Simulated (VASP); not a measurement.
# Converging a slab model of a few sheets of ScCl, part 2 of 5

Wanted: the error that each setting leaves in the work function or ionisation potential of a few sheets of ScCl.

VASP 6.6.1, plane waves and PAW; the level of theory is named at each step.

So far, highest filled level below the vacuum (eV): step 2 (the base run) 4.66.

## 3. Another mesh, mesh points along a 3, k-mesh 3×3×1

Level of this step: PBEsol; plane waves and PAW (Cl, Sc_sv) (VASP).

The mesh decides how well the Fermi level or the band edge is found.

Input file INCAR:

```
SYSTEM = ScCl
PREC = Normal
ENCUT = 350
EDIFF = 1E-06
NELM = 120
ISMEAR = 0
SIGMA = 0.05
LREAL = .FALSE.
ALGO = Normal
GGA = PS
NBANDS = 44
LORBIT = 11
LWAVE = .FALSE.
LCHARG = .FALSE.
NCORE = 4
IDIPOL = 3
LDIPOL = .TRUE.
DIPOL = 0.5 0.5 0.5
LVHAR = .TRUE.
LVACPOTAV = .TRUE.
```

Input file POSCAR:

```
ScCl
1.0
    3.4730000000      0.0000000000      0.0000000000
   -1.7365000000      3.0077062270      0.0000000000
    0.0000000000      0.0000000000     29.7047453333
Cl Sc
4 4
Direct
    0.0000000000      0.0000000000      0.7475150880
    0.0000000000      0.0000000000      0.5522125560
    0.3333333330      0.6666666670      0.4477874440
    0.3333333330      0.6666666670      0.2524849120
    0.6666666670      0.3333333330      0.6921553930
    0.3333333330      0.6666666670      0.6075722510
    0.0000000000      0.0000000000      0.3924277490
    0.6666666670      0.3333333330      0.3078446070
```

Input file KPOINTS:

```
Automatic mesh
0
Gamma
3 3 1
0 0 0
```

PAW data sets: Cl and Sc_sv (PBE family, release 64).

Command:

```
$ mpirun -np 4 vasp_std
```

What it wrote:

```text
[banner, memory and clock lines left out]
running    4 mpi-ranks, on    1 nodes
 distrk:  each k-point on    4 cores,    1 groups
 distr:  one band on    4 cores,    1 groups

 POSCAR found type information on POSCAR ClSc
 POSCAR found :  2 types and       8 ions
 [... a notice as in an earlier step ...]

 LDA part: xc-table for (Slater+PW92), standard interpolation
 POSCAR, INCAR and KPOINTS ok, starting setup
 FFT: planning ... GRIDC
 FFT: planning ... GRID_SOFT
 FFT: planning ... GRID
 WAVECAR not read
 entering main loop
       N       E                     dE             d eps       ncg     rms          rms(c)
DAV:   1     0.104387228188E+04    0.10439E+04   -0.27729E+04   328   0.109E+03
DAV:   2     0.116579201415E+03   -0.92729E+03   -0.91523E+03   344   0.542E+02
DAV:   3    -0.353249083452E+02   -0.15190E+03   -0.14755E+03   448   0.204E+02
DAV:   4    -0.495210748914E+02   -0.14196E+02   -0.13909E+02   432   0.621E+01
DAV:   5    -0.499334122281E+02   -0.41234E+00   -0.41004E+00   432   0.146E+01    0.150E+01
DAV:   6    -0.461737546545E+02    0.37597E+01   -0.99640E+00   408   0.240E+01    0.574E+00
DAV:   7    -0.457699286636E+02    0.40383E+00   -0.25339E+00   384   0.976E+00    0.241E+00
DAV:   8    -0.463272963976E+02   -0.55737E+00   -0.73823E+00   400   0.877E+00    0.465E+00
DAV:   9    -0.457040138132E+02    0.62328E+00   -0.31857E+00   424   0.516E+00    0.861E-01
DAV:  10    -0.456983967624E+02    0.56171E-02   -0.81151E-02   416   0.154E+00    0.361E-01
DAV:  11    -0.456981969602E+02    0.19980E-03   -0.11495E-02   400   0.746E-01    0.149E-01
DAV:  12    -0.456979784772E+02    0.21848E-03   -0.40792E-03   392   0.400E-01    0.109E-01
DAV:  13    -0.456981550574E+02   -0.17658E-03   -0.32045E-04   424   0.115E-01    0.409E-02
DAV:  14    -0.456983765962E+02   -0.22154E-03   -0.66533E-04   344   0.961E-02    0.289E-02
DAV:  15    -0.456984481180E+02   -0.71522E-04   -0.59526E-05   328   0.399E-02    0.226E-02
DAV:  16    -0.456985570722E+02   -0.10895E-03   -0.29386E-05   344   0.253E-02    0.886E-03
DAV:  17    -0.456987052655E+02   -0.14819E-03   -0.24687E-05   280   0.208E-02    0.120E-02
DAV:  18    -0.456987624542E+02   -0.57189E-04   -0.74819E-06   264   0.111E-02    0.580E-03
DAV:  19    -0.456987912749E+02   -0.28821E-04   -0.19616E-06   224   0.699E-03    0.200E-03
DAV:  20    -0.456988195375E+02   -0.28263E-04   -0.43052E-06   232   0.868E-03    0.347E-03
DAV:  21    -0.456988411894E+02   -0.21652E-04   -0.84609E-07   192   0.711E-03    0.266E-03
DAV:  22    -0.456988655295E+02   -0.24340E-04   -0.11143E-06   216   0.571E-03    0.153E-03
DAV:  23    -0.456988759514E+02   -0.10422E-04   -0.32629E-07   192   0.402E-03    0.114E-03
DAV:  24    -0.456988819365E+02   -0.59852E-05   -0.28845E-07   192   0.370E-03    0.113E-03
DAV:  25    -0.456988838067E+02   -0.18702E-05   -0.15601E-07   192   0.320E-03    0.619E-04
DAV:  26    -0.456988841290E+02   -0.32227E-06   -0.63334E-08   192   0.221E-03
 [... a notice as in an earlier step ...]

   1 F= -.45698884E+02 E0= -.45682949E+02  d E =-.318712E-01
```

It took 16 s on 4 MPI ranks of AMD EPYC 7R43, shared host; peak memory 0.38 GiB; 61 s of CPU time.

OUTCAR, selected parts (step 3):

```text
 Found      3 irreducible k-points:

   k-points           NKPTS =      3   k-points in BZ     NKDIM =      3   number of bands    NBANDS=     44

   NELECT =      72.0000    total number of electrons

 E-fermi :   0.3655

 k-point     1 :       0.0000    0.0000    0.0000
  band No.  band energies     occupation
    ...
     31      -3.2214      2.00000
     32      -3.2213      2.00000
     33      -1.6728      2.00000
     34      -1.4480      2.00000
     35       0.3708      0.88236
     36       0.5359      0.00000
     37       1.8213      0.00000
     38       1.8213      0.00000
     39       1.8308      0.00000
     40       1.8308      0.00000
    ...

 k-point     2 :       0.3333   -0.0000    0.0000
  band No.  band energies     occupation
    ...
     32      -3.5873      2.00000
     33      -0.8386      2.00000
     34      -0.8115      2.00000
     35       0.2997      1.93734
     36       0.3420      1.49438
     37       0.6190      0.00000
     38       0.6461      0.00000
     39       1.6348      0.00000
     40       1.6699      0.00000
     41       2.2609      0.00000
    ...

  Total       -1.7821265     -1.7821265     -2.6780203      0.0000000      0.0000000      0.0000000
  in kB       -9.2020178     -9.2020178    -13.8279694      0.0000000      0.0000000      0.0000000
  external PRESSURE =     -10.7440017 kB  Pullay stress =       0.0000000 kB

 POSITION                                       TOTAL-FORCE (eV/Angst)
 -----------------------------------------------------------------------------------
      0.00000      0.00000     22.20475        -0.000000     -0.000000     -0.406619
      0.00000      0.00000     16.40333         0.000000      0.000000      0.458252
     -0.00000      2.00514     13.30141         0.000000     -0.000000     -0.458252
     -0.00000      2.00514      7.50000        -0.000000     -0.000000      0.406619
      1.73650      1.00257     20.56030         0.000000     -0.000000      0.453367
     -0.00000      2.00514     18.04778        -0.000000     -0.000000     -0.476820
      0.00000      0.00000     11.65697        -0.000000     -0.000000      0.476820
      1.73650      1.00257      9.14445        -0.000000      0.000000     -0.453367
 -----------------------------------------------------------------------------------
    total drift:                                0.000005     -0.000001      0.000591

  FREE ENERGIE OF THE ION-ELECTRON SYSTEM (eV)
  ---------------------------------------------------
  free  energy   TOTEN  =       -45.6988841290 eV

  energy  without entropy=      -45.6670129010  energy(sigma->0) =      -45.68294851

 vacuum level on the upper side and lower side of the slab         5.057         5.056

 total charge
# of ion       s       p       d       tot
------------------------------------------
    1        1.589   3.517   0.000   5.106
    2        1.590   3.513   0.000   5.104
    3        1.590   3.513   0.000   5.104
    4        1.589   3.517   0.000   5.106
    5        2.204   6.132   1.012   9.348
    6        2.204   6.132   1.014   9.349
    7        2.204   6.132   1.014   9.349
    8        2.204   6.132   1.012   9.348
--------------------------------------------------
tot         15.174  38.590   4.051  57.815

[... 8 parts as in an earlier step ...]

[... 3 further parts left out ...]
```

This step gave:

```yaml
electronic_cycles: 26
free_energy_toten: -45.70 eV
energy_at_zero_smearing: -45.68 eV
fermi_energy: 0.3655 eV
vacuum_levels: 5.057, 5.056 eV
work_functions_of_the_upper_and_lower_face: 4.692, 4.691 eV
highest_filled_level_below_the_vacuum: 4.692 eV
```

Force by atom:

```
atom  x (eV/Å)  y (eV/Å)  z (eV/Å)   size
 Cl1     0.000     0.000    -0.407  0.407
 Cl2     0.000     0.000     0.458  0.458
 Cl3     0.000     0.000    -0.458  0.458
 Cl4     0.000     0.000     0.407  0.407
 Sc5     0.000     0.000     0.453  0.453
 Sc6     0.000     0.000    -0.477  0.477
 Sc7     0.000     0.000     0.477  0.477
 Sc8     0.000     0.000    -0.453  0.453
```

Against the base run its depth below the vacuum changes by +0.03 eV and the energy by +8.2 meV an atom.

## 4. Another mesh, mesh points along a 6, k-mesh 6×6×1

Edit INCAR of step 3 so:

```diff
@@ -14,3 +14,3 @@
 LCHARG = .FALSE.
-NCORE = 4
+KPAR = 4
 IDIPOL = 3
```

POSCAR is that of step 3.

Input file KPOINTS:

```
Automatic mesh
0
Gamma
6 6 1
0 0 0
```

Command:

```
$ mpirun -np 4 vasp_std
```

What it wrote:

```text
[banner, memory and clock lines left out]
running    4 mpi-ranks, on    1 nodes
[...]
[... a notice as in an earlier step ...]

 LDA part: xc-table for (Slater+PW92), standard interpolation
 POSCAR, INCAR and KPOINTS ok, starting setup
[...]
entering main loop
       N       E                     dE             d eps       ncg     rms          rms(c)
DAV:   1     0.106237270665E+04    0.10624E+04   -0.27355E+04   752   0.109E+03
DAV:   2     0.118298260616E+03   -0.94407E+03   -0.92930E+03   808   0.553E+02
DAV:   3    -0.364473467615E+02   -0.15475E+03   -0.15080E+03  1040   0.209E+02
DAV:   4    -0.498194137893E+02   -0.13372E+02   -0.13234E+02   992   0.625E+01
[...]
DAV:  24    -0.457494133281E+02   -0.72295E-05   -0.37447E-07   456   0.516E-03    0.117E-03
DAV:  25    -0.457494157210E+02   -0.23929E-05   -0.22003E-07   424   0.360E-03    0.552E-04
DAV:  26    -0.457494159608E+02   -0.23980E-06   -0.94780E-08   404   0.259E-03
 [... a notice as in an earlier step ...]

   1 F= -.45749416E+02 E0= -.45727232E+02  d E =-.443673E-01
```

Run time: 37 s. Hardware: 4 MPI ranks; peak memory 0.71 GiB.

OUTCAR, selected parts (step 4):

```text
  Total       -1.9054443     -1.9054443     -2.3670242     -0.0000000      0.0000000      0.0000000
  in kB       -9.8387702     -9.8387702    -12.2221400     -0.0000000      0.0000000      0.0000000
  external PRESSURE =     -10.6332268 kB  Pullay stress =       0.0000000 kB

 POSITION                                       TOTAL-FORCE (eV/Angst)
 -----------------------------------------------------------------------------------
      0.00000      0.00000     22.20475        -0.000000      0.000000     -0.356561
      0.00000      0.00000     16.40333         0.000000     -0.000000      0.403556
     -0.00000      2.00514     13.30141        -0.000000      0.000000     -0.403556
     -0.00000      2.00514      7.50000         0.000000     -0.000000      0.356561
      1.73650      1.00257     20.56030        -0.000000      0.000000      0.385397
     -0.00000      2.00514     18.04778        -0.000000      0.000000     -0.395239
      0.00000      0.00000     11.65697         0.000000      0.000000      0.395239
      1.73650      1.00257      9.14445         0.000000      0.000000     -0.385397
 -----------------------------------------------------------------------------------
    total drift:                                0.000005     -0.000001      0.000588

  FREE ENERGIE OF THE ION-ELECTRON SYSTEM (eV)
  ---------------------------------------------------
  free  energy   TOTEN  =       -45.7494159608 eV

  energy  without entropy=      -45.7050486892  energy(sigma->0) =      -45.72723233

[... 1 part as in an earlier step ...]

[... 2 further parts left out ...]
[key lines of the parts left out:]
E-fermi :   0.3782
```

Against the base run its depth below the vacuum changes by +0.01 eV and the energy by +2.7 meV an atom.

## 5. Another mesh, mesh points along a 12, k-mesh 12×12×1

INCAR is that of step 4.

POSCAR is that of step 4.

Input file KPOINTS:

```
Automatic mesh
0
Gamma
12 12 1
0 0 0
```

Command:

```
$ mpirun -np 4 vasp_std
```

What it wrote:

```text
[... set-up lines as in an earlier step ...]
 entering main loop
       N       E                     dE             d eps       ncg     rms          rms(c)
DAV:   1     0.104822878284E+04    0.10482E+04   -0.27555E+04  2048   0.109E+03
DAV:   2     0.122088304633E+03   -0.92614E+03   -0.91105E+03  2184   0.547E+02
DAV:   3    -0.351892963770E+02   -0.15728E+03   -0.15222E+03  2864   0.208E+02
DAV:   4    -0.497624347373E+02   -0.14573E+02   -0.14410E+02  2712   0.642E+01
[...]
DAV:  22    -0.457624087206E+02   -0.15100E-04   -0.47978E-07  1256   0.461E-03    0.807E-04
DAV:  23    -0.457624192738E+02   -0.10553E-04   -0.67531E-07  1296   0.442E-03    0.615E-04
DAV:  24    -0.457624195755E+02   -0.30175E-06   -0.10526E-07  1120   0.308E-03
 [... a notice as in an earlier step ...]

   1 F= -.45762420E+02 E0= -.45743468E+02  d E =-.379030E-01
```

Wall time 87 s (4 MPI ranks); peak memory 0.88 GiB; 5.7 min of CPU time.

OUTCAR, selected parts (step 5):

```text
  Total       -1.9122104     -1.9122104     -2.1680362      0.0000000     -0.0000000      0.0000000
  in kB       -9.8737070     -9.8737070    -11.1946647      0.0000000     -0.0000000      0.0000000
  external PRESSURE =     -10.3140262 kB  Pullay stress =       0.0000000 kB

 POSITION                                       TOTAL-FORCE (eV/Angst)
 -----------------------------------------------------------------------------------
      0.00000      0.00000     22.20475         0.000000      0.000000     -0.339727
      0.00000      0.00000     16.40333         0.000000      0.000000      0.388029
     -0.00000      2.00514     13.30141        -0.000000     -0.000000     -0.388029
     -0.00000      2.00514      7.50000        -0.000000     -0.000000      0.339727
      1.73650      1.00257     20.56030         0.000000      0.000000      0.384777
     -0.00000      2.00514     18.04778         0.000000      0.000000     -0.393976
      0.00000      0.00000     11.65697         0.000000      0.000000      0.393976
      1.73650      1.00257      9.14445         0.000000      0.000000     -0.384777
 -----------------------------------------------------------------------------------
    total drift:                                0.000005     -0.000001      0.000590

  FREE ENERGIE OF THE ION-ELECTRON SYSTEM (eV)
  ---------------------------------------------------
  free  energy   TOTEN  =       -45.7624195755 eV

  energy  without entropy=      -45.7245165726  energy(sigma->0) =      -45.74346807

[... 1 part as in an earlier step ...]

[... 2 further parts left out ...]
[key lines of the parts left out:]
E-fermi :   0.3837
```

Against the base run its depth below the vacuum changes by +0.00 eV and the energy by +0.6 meV an atom.

## 6. The series together

Times are for 4 MPI ranks of AMD EPYC 7R43, shared host. The series side by side:

```
no.  mesh points along a  highest filled level below the vacuum (eV)  energy at zero smearing (eV)  time  memory (GiB)
  1                    3                                       4.692                        -45.68  16 s          0.38
  2                    6                                       4.670                        -45.73  37 s          0.71
  3                   12                                       4.665                        -45.74  87 s          0.88
```

(Part 2 of 5 ends here.)

[Lines on the potential files, build, host, timing and source positions are cut from VASP's logs without a mark.]

[Logs are printed without paths, hosts, clocks, repeated set-up lines and the standing remarks that a program may print on its own settings, such as how far it seeks lower states.]

[Hosts, paths, dates, database ids (printed as entryN), source tags and the programs' standing remarks are cut or masked in the printed files.]

[In band tables of VASP the shares of atoms and orbitals are scaled to a sum of 1 inside the atoms' spheres.]

[Runs that stopped without an error message from VASP are left out.]
